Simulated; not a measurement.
The cell is a 12-atom cell of SiGeO4 built on monoclinic HfO2 (relaxed group P2_12_12); cell and atoms were relaxed with r2SCAN. Space group P2_12_12 (No. 18), orthorhombic; conventional cell a = 4.185 Å, b = 4.628 Å, c = 5.187 Å, 8.37 Å³ an atom. Around Si lie 6 O at 1.77–1.82 Å; around Ge lie 6 O at 1.84–1.93 Å; around O lie 2 Si at 1.77–1.81 Å and 1 Ge at 1.93 Å; around O lie 1 Si at 1.82 Å and 2 Ge at 1.84–1.86 Å.

```
CELL_PARAMETERS angstrom
4.61307 0.00000 0.37009
0.00000 4.18466 0.00000
-0.41477 0.00000 5.16990
ATOMIC_POSITIONS crystal
Si 0.25000 0.50000 0.40735
Si 0.75000 0.00000 0.59265
Ge 0.75000 0.50000 0.09756
Ge 0.25000 0.00000 0.90244
O 0.42647 0.76164 0.62522
O 0.57353 0.26164 0.37478
O 0.58731 0.22578 0.85598
O 0.41269 0.72578 0.14402
O 0.08731 0.27422 0.14402
O 0.91269 0.77422 0.85598
O 0.92647 0.73836 0.37478
O 0.07353 0.23836 0.62522
```

The questions ask for values computed with a PAW code on this geometry. Values at 0 K without nuclear motion; no magnetic order is allowed, and the phase may be a hypothetical one.

Given (6×6×6 mesh): r2SCAN gives a direct gap of 4.31 eV at Γ.

Task: How does the gap change from r2SCAN to PBE (6×6×6)?

Result: PBE gives a direct gap of 3.54 eV at Γ. The gap differs by -0.77 eV from r2SCAN's.

Task: Estimate the gap with PBE+SOC on 6×6×6.

Result: PBE+SOC gives a direct gap of 3.55 eV at Γ. Spin-orbit coupling itself accounts for 0.000 eV. The gap differs by -0.76 eV from r2SCAN's.

Task: What does HSE06 give for the gap (4×4×4 mesh)?

Result: With HSE06 the gap is 5.49 eV and direct, at Γ. The gap differs by +1.18 eV from r2SCAN's.

Task: What are ε∞ and the Born charges with r2SCAN?

Result: ε∞: 3.76, 3.58 and 3.69 along x, y and z. Born charges, averaged over directions: Si +4.08, Ge +4.14, O -2.07 to -2.04 e. The program notes that the ground state's band table doesn't vouch for all the bands that the response reads.

Task: What do these levels agree on?

Result: r2SCAN covers 39 % of the step from PBE to HSE06. For gaps to 0.1 eV, spin-orbit coupling (up to 0.01 eV here) can be left out. All these functionals give a gap of the same kind, direct.

Only the levels marked +SOC include spin-orbit coupling.

The meshes of the hybrids are coarse, so their gaps aren't converged to the digits shown.

Cost: 8 timed runs behind this (inputs of 12 atoms) took 4.8 to 54 s of wall time each (median 24 s), on one NVIDIA H100 GPU, with 2 threads of AMD EPYC 7R13 (Zen 3). Among them: PBE band structure, 4.8 s; r2SCAN relaxation, 9.1 s; r2SCAN single point, 11 s; PBE relaxation, 34 s; HSE06 single point, 54 s. Each time covers all that its run computed. The hosts were shared with other jobs. The program was a development build.
